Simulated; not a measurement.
**Relaxing lutetium (A15)**

Level of theory: DFT, RPBE, plane waves (420 eV) with PAW, scalar-relativistic. The PAW files were generated under PBE, with cores re-solved for the functional.

k-point mesh 4×4×4, Fermi-Dirac smearing 0.1 eV, no spin polarisation. Cell and atoms relax.

Starting structure:

```yaml
crystal:
  lattice:
    - [6.1794938392, 0.0, 0.0]
    - [0.0, 6.1794938392, 0.0]
    - [0.0, 0.0, 6.1794938392]
  atoms:
    - { symbol: Lu, position: [0.0, 0.0, 0.0] }
    - { symbol: Lu, position: [0.5, 0.5, 0.5] }
    - { symbol: Lu, position: [0.25, 0.0, 0.5] }
    - { symbol: Lu, position: [0.75, 0.0, 0.5] }
    - { symbol: Lu, position: [0.5, 0.25, 0.0] }
    - { symbol: Lu, position: [0.5, 0.75, 0.0] }
    - { symbol: Lu, position: [0.0, 0.5, 0.25] }
    - { symbol: Lu, position: [0.0, 0.5, 0.75] }
hamiltonian:
  xc: rpbe
  pseudopotentials:
    kind: paw
    paw:
      Lu: "pseudopotentials/Lu.paw"
basis:
  ecutwfc: 420
  fft_grid_basis: typed
kpoints:
  mp_grid: { grid: [4, 4, 4], shift: [0, 0, 0] }
magnetization:
  spin_polarized: false
scf:
  occupations: { method: fermi_dirac, width: 0.1 }
relax:
  max_steps: 60
  f_tol: 0.01
  cell: {}
```

What cell does the relaxation end in?

Pm-3n with a = 6.363 Å; 32.21 Å³ per atom against 29.50 at the start (9.2 %).

How much energy does the relaxation gain?

30.0 meV per atom.

Time and hardware: the RPBE relaxation behind this (8 atoms in its input) took 27 s of wall time on 4 threads of Arm Neoverse V1, with a peak memory of 0.95 GiB. Command: `dft run input.yaml --threads 4 --pin off --max-ram 8192MiB --backend cpu --events-out ev --progress --plain --runs-dir out`. The host was shared, and the program was a development build.
